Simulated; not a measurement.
# Phonon dispersion of In2S3

These are results of an electronic-structure code, DFT PBE, scalar-relativistic, plane waves, PAW, not measurements. Plane waves to 420 eV; Γ-centred k mesh 12×12×4; fixed occupations. No spin polarisation. Phonons by linear response, acoustic sum rule imposed.

Equilibrium structure at this level:
```yaml
crystal:
  lattice:
    - [3.84300, 0.00000, 0.00000]
    - [-1.92150, 3.32814, 0.00000]
    - [0.00000, 0.00000, 10.63978]
  atoms:
    - { symbol: In, position: [0.00000, 0.00000, 0.32972] }
    - { symbol: In, position: [0.00000, 0.00000, 0.67028] }
    - { symbol: S, position: [0.66667, 0.33333, 0.78631] }
    - { symbol: S, position: [0.66667, 0.33333, 0.21369] }
    - { symbol: S, position: [0.33333, 0.66667, 0.50000] }
```

The structure comes from a generated guess, relaxed at this level; another structure or a mixture of phases may lie lower. The q mesh is coarse, so values between its points are rough. No dispersion correction is applied, so modes and constants that involve weak contacts between layers, chains or molecules come out too soft.

Force constants from linear response on a 2×2×1 q mesh.

(1) Is the structure dynamically stable on this mesh?

(2) Give the frequencies (cm⁻¹; i marks imaginary ones) at the irreducible q points, in fractions of the reciprocal vectors, the Γ row without the LO field.

## Answers

(1) No: at q = (0.000, 0.000, 0.000) a mode is imaginary, 26i cm⁻¹.

(2)
```csv
q,star,frequencies
0.000 0.000 0.000,1,26i 26i 0 0 0 107 111 111 239 239 239 239 243 270 279
0.000 -0.500 0.000,3,24 42 65 67 70 116 133 175 224 255 257 259 264 297 299
```

The PBE phonon run behind this needed 12 min on one thread of Intel Xeon 6975P-C (Granite Rapids), with a peak memory of 2.7 GiB. The command was `dft run input.yaml --threads 1 --pin off --max-ram 3072MiB --backend cpu --events-out ev --progress --plain --runs-dir out`. The host was shared, so the time is rough. The program was a development build.
